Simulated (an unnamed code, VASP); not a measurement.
## Two plane-wave programs on Si

File INCAR:

```
SYSTEM = Si
  PREC = Accurate
  ENCUT = 520
  EDIFF = 1E-6
  ISMEAR = 0
  SIGMA = 0.1
  LREAL = .False.
  LASPH = .True.
  NELM = 100
  ALGO = Normal
  ISIF = 2
  LWAVE = .False.
  LCHARG = .False.
  GGA = CA
  NBANDS = 16
```

The input KPOINTS:

```
Automatic mesh
0
Gamma
  6 4 6
  0 0 0
```

POSCAR

```
Si
1.0
    3.8194131438      0.0000000000      0.0000000000
    0.0000000000      5.4014658538      0.0000000000
    0.0000000000      0.0000000000      3.8194131438
Si
4
Direct
    0.0000000000      0.0000000000      0.0000000000
    0.5000000000      0.2500000000      0.0000000000
    0.5000000000      0.5000000000      0.4999921000
    0.0000000000      0.7500000000      0.4999921000
```

Input for the unnamed code:

```yaml
crystal:
  lattice:
    - [3.8194131438, 0.0, 0.0]
    - [0.0, 5.4014658538, 0.0]
    - [0.0, 0.0, 3.8194131438]
  atoms:
    - { symbol: Si, position: [0.0, 0.0, 0.0] }
    - { symbol: Si, position: [0.5, 0.25, 0.0] }
    - { symbol: Si, position: [0.5, 0.5, 0.4999921] }
    - { symbol: Si, position: [0.0, 0.75, 0.4999921] }
basis:
  ecutwfc: 420
kpoints:
  mp_grid: { grid: [6, 4, 6] }
hamiltonian:
  xc: lda
  pseudopotentials: { kind: paw, paw: { folder: soft_1 } }
scf:
  occupations: { method: gaussian, width: 0.1 }
output:
  forces: true
  stress: true
  eigenvalues: true
```

The cell was built by a generator and needn't be a form met in nature.

Alike in both runs: task single point; functional LDA; k mesh 6 × 4 × 6; occupations gaussian, width 0.1 eV; no spin polarisation.

|  | VASP | unnamed code |
| --- | --- | --- |
| version | VASP 6.6.1 | unnamed code |
| potentials or method | VASP PAW LDA potentials, release 64 (Si) | scalar-relativistic, plane waves, PAW |
| plane-wave cutoff (eV) | 520 | 420 |
| valence electrons in the cell | 16 | 16 |

```csv
,VASP,unnamed code,unnamed code less VASP
gap on the k mesh at the Fermi level (eV),0.49,0.49,+0.003
least direct gap on the mesh (eV),0.57,0.57,+0.004
pressure (GPa),0.1,0.0,-0.06
```

The unnamed code warned: «pseudo_functional_mismatch».

Caveats: the run breaks the cell's symmetry a little (VASP). As with any semilocal functional, this LDA gap is likely too small. A k mesh can miss the band edges.

Time and hardware:

- unnamed code: 0.67 s of wall time on 4 threads of an Intel Xeon Platinum 8259CL (Skylake/Cascade Lake), started by `dft run input.yaml --threads 4 --pin off --max-ram 10240MiB --backend cpu --events-out ev --progress --plain --runs-dir out`.

Each time is that of a single run on a host shared with other jobs, which can slow it. A time includes anything else that the run computed. The unnamed code was a development build.
